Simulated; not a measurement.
# Which of these structures of GaBi lies lowest?

These are results of an electronic-structure code, DFT, PBE, all-electron LAPW, scalar-relativistic, not measurements.

Each cell is taken as listed (from a database or a relaxation; residual pressures are under 0.6 GPa and forces under 0.08 eV/Å), on meshes of about 0.2 Å⁻¹ spacing; energies are extrapolated to zero smearing, with no zero-point or thermal terms. Other structures, the observed one among them, may be missing from this set and lie lower. No run is spin-polarised.

No spin–orbit coupling, which matters for the heavy atoms here.

(1) Order the structures by energy per atom, lowest first, and give the differences.
A.
```cif
data_structure
_symmetry_space_group_name_H-M 'Fm-3m'
_symmetry_Int_Tables_number 225
_cell_length_a 5.9980
_cell_length_b 5.9980
_cell_length_c 5.9980
_cell_angle_alpha 90.000
_cell_angle_beta 90.000
_cell_angle_gamma 90.000
_cell_volume 215.79
loop_
_atom_site_label
_atom_site_type_symbol
_atom_site_symmetry_multiplicity
_atom_site_Wyckoff_symbol
_atom_site_fract_x
_atom_site_fract_y
_atom_site_fract_z
_atom_site_occupancy
Ga1 Ga 4 a 0.00000 0.00000 0.00000 1
Bi1 Bi 4 b 0.50000 0.00000 0.00000 1
```
(rocksalt type, relaxed by us; 11×11×11 mesh on the primitive cell, smearing 0.03 eV, P = 0.0 GPa)
B.
```
Ga Bi
1.0
     0.00000    3.22637    3.22637
     3.22637    0.00000    3.22637
     3.22637    3.22637    0.00000
Ga Bi
1 1
Cartesian
  0.0000 0.0000 0.0000
  1.6132 1.6132 1.6132
```
(zincblende type, relaxed by us; 10×10×10 mesh on the primitive cell, smearing 0.03 eV, P = 0.0 GPa)

Answers

(1) B (0 meV/atom), A (110 meV/atom).

Run times: of two timed runs behind this (inputs of 2 atoms), the shorter needed 33 s of wall time and the longer 50 s, on one thread (processor not recorded). The program was a development build.
